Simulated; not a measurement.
**Calculated ¹³⁵Ba NMR of the central transition for BaTiO3 under strain**

Cell: a COD entry, relaxed with PBE at fixed cell and then changed (z compressed by 3 %, ions relaxed).

```cif
data_structure
_symmetry_space_group_name_H-M 'P 1'
_symmetry_Int_Tables_number 1
_cell_length_a 3.9998
_cell_length_b 3.9998
_cell_length_c 3.8975
_cell_angle_alpha 90.000
_cell_angle_beta 90.000
_cell_angle_gamma 90.000
_cell_volume 62.35
loop_
_atom_site_label
_atom_site_type_symbol
_atom_site_fract_x
_atom_site_fract_y
_atom_site_fract_z
_atom_site_occupancy
Ba1 Ba 0.00000 0.00000 0.00492 1
Ti2 Ti 0.50000 0.50000 0.50333 1
O3 O 0.50000 0.50000 0.00694 1
O4 O 0.50000 0.00000 0.50641 1
O5 O 0.00000 0.50000 0.50641 1
```

Sites (sets of like atoms) are named by element and the number of their first atom in this list.

Computed with an electronic-structure code: DFT, PBE, plane waves and PAW, scalar-relativistic, 420 eV cutoff, Γ-centred 8×8×8 k-points, Fermi–Dirac smearing 0.02 eV.

¹³⁵Ba has I = 3/2 and Q = 153.0 mb (Pyykkö 2018); at 28.2 T its Larmor frequency is ν₀ = 120.1 MHz (from the bare nuclear moment; shielding lowers the observed one by a per cent or two). Only the quadrupole interaction is simulated: positions count from each site's isotropic chemical shift, and J coupling is left out, as are shift anisotropy and dipolar coupling, which fast spinning averages.

Q: Simulate the second-order pattern (fast magic-angle spinning, Gaussian broadening 0.006 kHz) of site Ba (12 O at 2.79–2.83 Å).

A: The calculation gives C_Q = -0.873 MHz and η = 0.00, so ν_Q = 0.436 MHz and the centre of gravity lies at -1.32 ppm (-0.159 kHz).

offset (kHz), height and a bar:
```
  -0.4136          0 
  -0.4039          0 
  -0.3941          3 #
  -0.3844          4 #
  -0.3747          4 #
  -0.3650          4 #
  -0.3553          4 #
  -0.3456          5 #
  -0.3359          4 #
  -0.3261          5 #
  -0.3164          5 #
  -0.3067          5 ##
  -0.2970          5 ##
  -0.2873          5 ##
  -0.2776          5 ##
  -0.2679          6 ##
  -0.2581          6 ##
  -0.2484         72 ######################
  -0.2387         66 ####################
  -0.2290         46 ##############
  -0.2193         40 ############
  -0.2096         35 ###########
  -0.1999         34 ##########
  -0.1901         32 ##########
  -0.1804         32 ##########
  -0.1707         31 #########
  -0.1610         31 #########
  -0.1513         31 #########
  -0.1416         32 ##########
  -0.1319         33 ##########
  -0.1221         34 ##########
  -0.1124         35 ###########
  -0.1027         38 ###########
  -0.0930         42 #############
  -0.0833         48 ##############
  -0.0736         59 ##################
  -0.0639        100 ##############################
  -0.0541         66 ####################
  -0.0444          0 
  -0.0347          0
```

An axis of threefold or higher order runs through Ba, so V_zz lies along it and η is zero.

Without spin–orbit coupling (the program notes it for Ba) the gradients can shift by some per cent, and by up to a factor of two, as the program warns. At this changed cell the PBE pressure is 7 GPa.

Time and hardware: the run behind this (5 atoms in its input) needed 50 s on one thread of Intel Xeon Platinum 8488C (Sapphire Rapids), with a peak memory of 0.58 GiB. The command was `dft run input.yaml --threads 1 --pin off --max-ram 3072MiB --backend cpu --events-out ev --progress --plain --runs-dir out`. The host was shared, and the program was a development build.
